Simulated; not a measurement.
**An added Li started as a split pair with a S atom in zincblende ZnS, 65 atoms, charge +1**

All numbers come from an electronic-structure code (PAW, plane waves, no spin–orbit coupling) at the single k point (¼, ¼, ¼) without its symmetry partners. The atoms were relaxed with PBEsol in a fixed cell; other functionals are single points on those atoms unless said otherwise. The valence top and gap of the host come from its small cell on a dense mesh, with the band extrema sought between the mesh points, lined up by the mean potential, PBEsol gap 2.09 eV, HSE06 gap 3.46 eV. The charge correction uses an assumed dielectric constant of 8.3.

Relaxed structure:

```
CELL_PARAMETERS angstrom
10.71254 0.00000 0.00000
0.00000 10.71254 0.00000
0.00000 0.00000 10.71254
ATOMIC_POSITIONS crystal
Zn 0.99870 0.99890 0.99886
Zn 0.00115 0.00134 0.49461
Zn 0.00094 0.49506 0.00073
Zn 0.99873 0.49775 0.49746
Zn 0.49488 0.00115 0.00071
Zn 0.49750 0.99888 0.49743
Zn 0.49740 0.49755 0.99886
Zn 0.49488 0.49508 0.49449
Zn 0.24812 0.24831 0.99871
Zn 0.24796 0.24815 0.49790
Zn 0.24801 0.74808 0.99868
Zn 0.24801 0.74834 0.49725
Zn 0.74792 0.24820 0.99869
Zn 0.74814 0.24819 0.49724
Zn 0.74796 0.74817 0.00621
Zn 0.74815 0.74835 0.48893
Zn 0.24813 0.99875 0.24809
Zn 0.24806 0.99892 0.74804
Zn 0.24787 0.49781 0.24810
Zn 0.24803 0.49733 0.74805
Zn 0.74793 0.99910 0.24776
Zn 0.74813 0.00667 0.74796
Zn 0.74811 0.49727 0.24779
Zn 0.74770 0.48979 0.74774
Zn 0.99857 0.24836 0.24811
Zn 0.99875 0.24822 0.74799
Zn 0.99893 0.74811 0.24774
Zn 0.00646 0.74837 0.74796
Zn 0.49763 0.24803 0.24809
Zn 0.49715 0.24825 0.74799
Zn 0.49706 0.74831 0.24774
Zn 0.48961 0.74782 0.74773
S 0.12304 0.12326 0.12312
S 0.12287 0.12302 0.62312
S 0.12293 0.62308 0.12271
S 0.12405 0.62204 0.62184
S 0.62292 0.12311 0.12271
S 0.62182 0.12422 0.62180
S 0.62181 0.62199 0.12397
S 0.62228 0.62244 0.62165
S 0.37270 0.37288 0.12323
S 0.37271 0.37293 0.62294
S 0.37252 0.87289 0.12275
S 0.37172 0.87406 0.62175
S 0.87268 0.37274 0.12278
S 0.87390 0.37190 0.62171
S 0.87387 0.87407 0.12392
S 0.87318 0.87339 0.62207
S 0.37264 0.12320 0.37284
S 0.37254 0.12326 0.87255
S 0.37252 0.62341 0.37246
S 0.37173 0.62180 0.87384
S 0.87257 0.12320 0.37247
S 0.87398 0.12415 0.87399
S 0.87403 0.62184 0.37135
S 0.87294 0.62257 0.87284
S 0.12303 0.37286 0.37286
S 0.12304 0.37271 0.87256
S 0.12299 0.87275 0.37247
S 0.12396 0.87417 0.87402
S 0.62320 0.37270 0.37247
S 0.62165 0.37190 0.87382
S 0.62162 0.87421 0.37134
S 0.62235 0.87312 0.87283
Li 0.74810 0.74830 0.74738
```

Chemical potentials μ are those of reference phases of the elements at zero temperature by the same functional (the usual solids, diamond for C, grey Sn, and the molecules H2, N2, O2, F2, Cl2, Br2 and S8).

| functional | E(defect) − E(host) − Σ nμ + q·E_VBM (eV) | monopole (eV) | alignment (eV) | formation energy at E_F = VBM (eV) | moment (μB) | wall time, shared host |
| --- | --- | --- | --- | --- | --- | --- |
| PBEsol | -2.01 | 0.23 | 0.01 | -1.77 | 0 (no spin) | 20 s on NVIDIA H100 (relaxation) |

Estimate the formation energy and moment that HSE06 gives on these atoms.

-2.36 eV at E_F = VBM (-2.61 eV before the monopole term 0.23 eV and the alignment 0.02 eV), moment 0 (no spin).

How does the monopole term follow by hand for this cubic cell?

q²·α·e²/(4πε₀)/(2εL) with the Madelung constant α = 2.837 and e²/4πε₀ = 14.40 eV·Å: 1 × 2.837 × 14.40 / (2 × 8.3 × 10.713) = 0.23 eV.

HSE06 one-electron levels near the gap (the ten most localised at most), from the host's valence top, not corrected for the charge's images:

| level (eV) | spin | filling | atoms sharing it | element of the atom with most weight |
| --- | --- | --- | --- | --- |
| -0.13 | both | 2.00 | 47.4 | spread |
| -0.13 | both | 2.00 | 47.4 | spread |

All elements are taken at their own reference at once; growth conditions shift these energies, within the limits that competing phases set.

One k point and a cell of this size can leave errors of several tenths of an eV in such numbers.
